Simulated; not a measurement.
# YN: the band gap up the ladder of functionals

The task here is to estimate one member of a computed series from the others.

Program: an electronic-structure code. PAW datasets, plane waves. No spin polarisation and no zero-point or thermal motion; the cell was built from a prototype and may be hypothetical.

### Starting point

The cell was relaxed beforehand with r2SCAN.

The sheet's in-plane cell has a = 3.795 Å, b = 3.795 Å (γ = 120.0°), and its outermost atoms lie 0.00 Å apart along the normal. Around Y lie 3 N at 2.19 Å; around N lie 3 Y at 2.19 Å.

As a file:

```xyz
2
Lattice="3.7955 0.0000 0.0000 -1.8977 3.2870 0.0000 0.0000 0.0000 24.6000" Properties=species:S:1:pos:R:3 pbc="T T F"
Y     0.0000    2.1913    8.2000
N     1.8977    1.0957    8.2000
```
The sheet repeats along a and b alone.

The first run:

input.yaml reads:

```yaml
crystal:
  lattice:
    - [3.7954661971, 0.0, 0.0]
    - [-1.8977330985, 3.2869701459, 0.0]
    - [0.0, 0.0, 24.6]
  atoms:
    - { symbol: "Y", position: [0.3333333333, 0.6666666667, 0.3333333333] }
    - { symbol: "N", position: [0.6666666667, 0.3333333333, 0.3333333333] }
  periodic: [true, true, false]
kpoints:
  mp_grid: { grid: [12, 12, 1] }
  band_path:
    path:
      - [0, 0, 0]
      - [0.5, 0, 0]
      - [0.3333333333333, 0.3333333333333, 0]
      - [0, 0, 0]
    npoints: 10
hamiltonian:
  xc: pbe
scf:
  occupations: { method: fermi_dirac, width: 0.02 }
  n_extra_bands: 4
output:
  forces: true
  stress: true
  eigenvalues: true
```

On the command line:

```
$ dft run input.yaml --threads 2 --pin off --max-ram 29491MiB --backend cpu --events-out ev --progress --plain --runs-dir out
```

Steps of the session up to this table: Band structure with PBE; r2SCAN at the same geometry; HSE06 at the same geometry; PBE+SOC; PBE0; LDA; Single point with HSE06+SOC; LC-ωPBE; r2SCAN0.

One table of the session follows, with a row left open; its other results are not shown here.

| level | gap (eV) |
| --- | --- |
| PBE | 0.80 |
| r2SCAN | 1.14 |
| HSE06 | 1.83 |
| PBE+SOC | 0.73 |
| PBE0 | 2.55 |
| LDA | ? |
| HSE06+SOC | 1.75 |
| LC-ωPBE | 6.56 |
| r2SCAN0 | 2.75 |

Q: Estimate the row for LDA from the others.

As computed: gap (eV): 0.78. In the column «gap (eV)» it lies between PBE+SOC (0.73) and PBE (0.80).

Meshes: PBE 12×12×1, r2SCAN 12×12×1, HSE06 6×6×1, PBE+SOC 12×12×1, PBE0 6×6×1, LDA 12×12×1, HSE06+SOC 6×6×1, LC-ωPBE 6×6×1, r2SCAN0 6×6×1.

In words: PBE+SOC gives the least gap, 0.73 eV, and LC-ωPBE the largest, 6.56 eV. Against HSE06, PBE is short by 1.03 eV, at 44 % of it, and r2SCAN 63 %. PBE0 lies 0.72 eV above HSE06, which differs from it by screening the long-range exchange.

Caveats from the session: Warnings in the runs' records: stress exchange threshold loose, stress scf threshold loose, xc potential rough in thin density.

Time and hardware: 9 timed runs behind this (inputs of 2 atoms) took 4.1 to 46 s of wall time each (median 29 s), on 2 threads of AMD EPYC 7R13 (Zen 3), plus one NVIDIA H100 GPU for 6 of the runs. For example: LDA single point, 4.1 s on 2 threads; PBE band structure, 5.5 s on 2 threads; r2SCAN single point, 9.2 s on 2 threads; HSE06 single point, 32 s on one NVIDIA H100 GPU, with 2 threads; LC-wPBE single point, 39 s on one NVIDIA H100 GPU, with 2 threads; r2SCAN0 single point, 46 s on one NVIDIA H100 GPU, with 2 threads. The times give a sense of scale, and aren't a controlled comparison. The hosts were shared with other jobs. The program was a development build.
